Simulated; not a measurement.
Theory: DFT PBE, scalar-relativistic, plane waves, PAW. All cells share a 420 eV cutoff and Γ-centred k meshes spaced at most about 0.3 Å⁻¹ (about 0.25 or finer for metals, 2π included). No spin polarisation.

Each guess is relaxed in cell and atoms at zero pressure, on a coarse mesh first where it starts far from rest and then on a converged one. The steps can't lower the symmetry of the start, but it can rise. Energies are static (0 K, no zero-point motion).

Two unrelaxed guesses for ZrH6:

Guess 1.

```
CELL_PARAMETERS angstrom
3.92745 0.00000 0.00000
0.00000 3.92745 0.00000
0.00000 0.00000 3.92745
ATOMIC_POSITIONS crystal
Zr 0.50000 0.50000 0.50000
H 0.00000 0.00000 0.29940
H 0.00000 0.00000 0.70060
H 0.29940 0.00000 0.00000
H 0.70060 0.00000 0.00000
H 0.00000 0.29940 0.00000
H 0.00000 0.70060 0.00000
```

Guess 2.

```
CELL_PARAMETERS angstrom
1.65458 -2.68805 0.00000
1.65458 2.68805 0.00000
0.00000 0.00000 6.39978
ATOMIC_POSITIONS crystal
Zr 0.50000 0.50000 0.07691
H 0.84692 0.67678 0.78158
H 0.15308 0.32322 0.78158
H 0.67678 0.84692 0.78158
H 0.32322 0.15308 0.78158
H 0.14035 0.14035 0.18704
H 0.85965 0.85965 0.18704
```

Question: Do they relax into the same structure? If not, which is lower?

Answer: No. Guess 2 ends lower, by 247 meV/atom. Guess 1: Pm-3m at 8.7 Å³/atom → Pm-3m at 5.5 Å³/atom; Guess 2: Cmm2 at 8.1 Å³/atom → Cmm2 at 13.4 Å³/atom. Counting H atoms around Zr (those within 1.25 times the shortest such distance or 1.15 times the sum of covalent radii), the end of guess 1 has Zr 24 and the end of guess 2 has Zr 4. The end of guess 2 holds H–H pairs as short as in free H₂ molecules (shortest 0.75 Å); in the end of guess 1 the shortest H–H distance is 1.02 Å, near bonding range too. End of guess 1. Conventional cell: a = 3.369 Å. Zr has 24 H at 2.44 Å; H is surrounded by 1 H at 1.02 Å, 4 H at 1.66 Å, 1 H at 2.35 Å, 4 Zr at 2.44 Å and 8 H at 2.49 Å. End of guess 2. Conventional cell: a = 3.943 Å, b = 4.983 Å, c = 9.542 Å. Zr is surrounded by 4 H at 1.98 Å, 4 H at 2.81 Å and 4 Zr at 3.18 Å; around H on a site of symmetry 1 lie 1 H at 0.88 Å, 1 H at 1.61 Å, 2 H at 1.95–2.00 Å and 1 Zr at 1.98 Å; H on a site of symmetry m is surrounded by 1 H at 0.75 Å.

Ends held by symmetry can be saddle points. Neither end is the lowest form computed: that has space group P4/mmm (No. 123) and lies 250 meV/atom below the better end. Even the lowest of the cells shown lies +0.28 eV/atom against the elements. Weakly bound directions are ill-defined at this level, which has no dispersion term (Cmm2), and this can change margins and order among such cells. With hydrogen, zero-point motion can shift such differences by 10 meV/atom or more. Some candidate types were left out of the draw beforehand, so a known form may be missing.
